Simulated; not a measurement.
The cell is AlGaP2, ordered on the zincblende lattice (Pmn2_1) with 8 atoms a cell; cell and atoms were relaxed with r2SCAN. The symmetry is Pmn2_1 (No. 31, orthorhombic); conventional cell a = 3.867 Å, b = 7.730 Å, c = 5.463 Å, 20.41 Å³ an atom. Al is surrounded by 4 P at 2.37 Å; P is surrounded by 3 Al at 2.37 Å and 1 Ga at 2.37 Å; Ga is surrounded by 4 P at 2.36–2.37 Å; P is surrounded by 3 Ga at 2.36–2.37 Å and 1 Al at 2.37 Å.

```
Al P Ga
1.0
     3.86673    0.00000    0.00000
     0.00000    7.73025    0.00000
     0.00000    0.00000    5.46300
Al P Ga
2 4 2
Cartesian
  0.0000 4.8330 -0.0020
  1.9334 2.8972 2.7295
  1.9334 4.8347 4.0954
  0.0000 2.8956 1.3639
  1.9334 0.9658 4.1003
  0.0000 6.7645 1.3688
  0.0000 0.9591 0.0009
  1.9334 6.7712 2.7324
```

4 runs of a PAW code on this cell differ in the functional (and in the settings that go with it). Levels are in eV from each run's valence top; v1 is the last filled band, c1 the first empty one.

Run A, mean stress 0.0 GPa (compression positive):
```
point     v4     v3     v2     v1    c1    c2
    Γ  -1.07  -0.01   0.00   0.00  1.89  2.40
    X  -2.48  -2.48  -1.07  -1.07  1.91  1.91
    S  -2.34  -2.34  -2.27  -2.27  3.12  3.12
    Y  -1.31  -1.10  -0.35  -0.11  2.57  2.67
    Z  -0.97  -0.97  -0.97  -0.97  2.39  2.39
    U  -0.98  -0.98  -0.97  -0.97  2.61  2.61
```

Run B, mean stress +1.9 GPa (compression positive):
```
point     v4     v3     v2     v1    c1    c2
    Γ  -1.02  -0.01   0.00   0.00  1.60  2.09
    X  -2.37  -2.37  -1.02  -1.02  1.62  1.62
    S  -2.25  -2.25  -2.19  -2.19  2.79  2.79
    Y  -1.26  -1.08  -0.33  -0.10  2.24  2.36
    Z  -0.93  -0.93  -0.93  -0.93  2.02  2.02
    U  -0.94  -0.94  -0.93  -0.93  2.19  2.19
```

Run C, mean stress +0.2 GPa (compression positive):
```
point     v4     v3     v2     v1    c1    c2
    Γ  -1.16  -0.03  -0.02   0.00  2.94  3.54
    X  -2.64  -2.64  -1.15  -1.15  2.94  2.94
    S  -2.49  -2.49  -2.41  -2.41  4.23  4.23
    Y  -1.38  -1.15  -0.39  -0.13  3.66  3.80
    Z  -1.05  -1.05  -1.02  -1.02  3.52  3.52
    U  -1.06  -1.06  -1.03  -1.03  3.70  3.70
```

Run D, mean stress +0.4 GPa (compression positive):
```
point     v4     v3     v2     v1    c1    c2
    Γ  -1.12  -0.01  -0.01   0.00  2.27  2.86
    X  -2.60  -2.60  -1.12  -1.12  2.28  2.28
    S  -2.45  -2.45  -2.37  -2.37  3.55  3.55
    Y  -1.35  -1.13  -0.37  -0.11  2.98  3.12
    Z  -1.02  -1.02  -1.00  -1.00  2.86  2.86
    U  -1.03  -1.03  -1.01  -1.01  3.04  3.04
```

Q: Match the runs to PBE, r2SCAN, HSE06, PBE0.

A: A is r2SCAN, B is PBE, C is PBE0, D is HSE06. In order of the gap: PBE 1.60, r2SCAN 1.89, HSE06 2.27, PBE0 2.94 eV.

All values are calculated for a non-magnetic cell, which may be hypothetical.

The stress of a hybrid is loosely converged in these runs.

The meshes of the hybrids are coarse, so their gaps aren't converged to the digits shown.

Wall-clock times with 8 atoms in the input: PBE band structure, 13 s; r2SCAN single point, 14 s; PBE relaxation, 28 s; r2SCAN relaxation, 30 s; HSE06 single point, 72 s; PBE0 single point, 73 s. They ran on 4 threads of Arm Neoverse V2. Launch command: `dft run input.yaml --threads 4 --pin off --max-ram 6451MiB --backend cpu --events-out ev --progress --plain --runs-dir out`. This isn't a like-for-like benchmark. The hosts were shared, and the program was a development build.
